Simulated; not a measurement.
AlGaAs2, ordered on the zincblende lattice (R3m) with 4 atoms a cell (r2SCAN geometry), in the program:

```yaml
crystal:
  lattice:
    - [2.00669, 1.15856, 6.54570]
    - [-2.00669, 1.15856, 6.54570]
    - [0.00000, -2.31713, 6.54570]
  atoms:
    - { symbol: Al, position: [0.00033, 0.00033, 0.00033] }
    - { symbol: Ga, position: [0.49983, 0.49983, 0.49983] }
    - { symbol: As, position: [0.37473, 0.37473, 0.37473] }
    - { symbol: As, position: [0.87512, 0.87512, 0.87512] }
```

G0W0@r2SCAN with 343 empty bands, a screening cutoff of 140 eV and a 4×4×4 mesh (PAW, contour deformation) gives 1.919 eV over the mesh points, from an r2SCAN gap of 1.336 eV; it sums over 366 bands with 337 plane waves in the screening and a wave cutoff of 500 eV. The G0W0 figures hold for the stated bands, cutoff and mesh and aren't extrapolated. (Calculated; spin-unpolarised; the phase may be known or hypothetical.)

(1) Estimate the gap with starting point LDA.

(2) Estimate the gap with empty bands 148, screening cutoff 80 eV.

Results:

(1) 1.550 eV (-0.369 eV), from a Kohn-Sham gap of 0.669 eV.

(2) 1.961 eV (+0.042 eV), from a Kohn-Sham gap of 1.336 eV.

Spin-orbit coupling is left out.

With a shallow d shell on the cation, G0W0 converges slowly in bands and cutoff, so these values are in doubt.

Time and hardware: 3 timed runs behind this (inputs of 4 atoms) needed 3 to 12 min of wall time each, on 2 threads of Arm Neoverse V1. Launch command: `dft run input.yaml --threads 2 --pin off --max-ram 3686MiB --backend cpu --events-out ev --progress --plain --runs-dir out`. The hosts were shared, and the program was a development build.
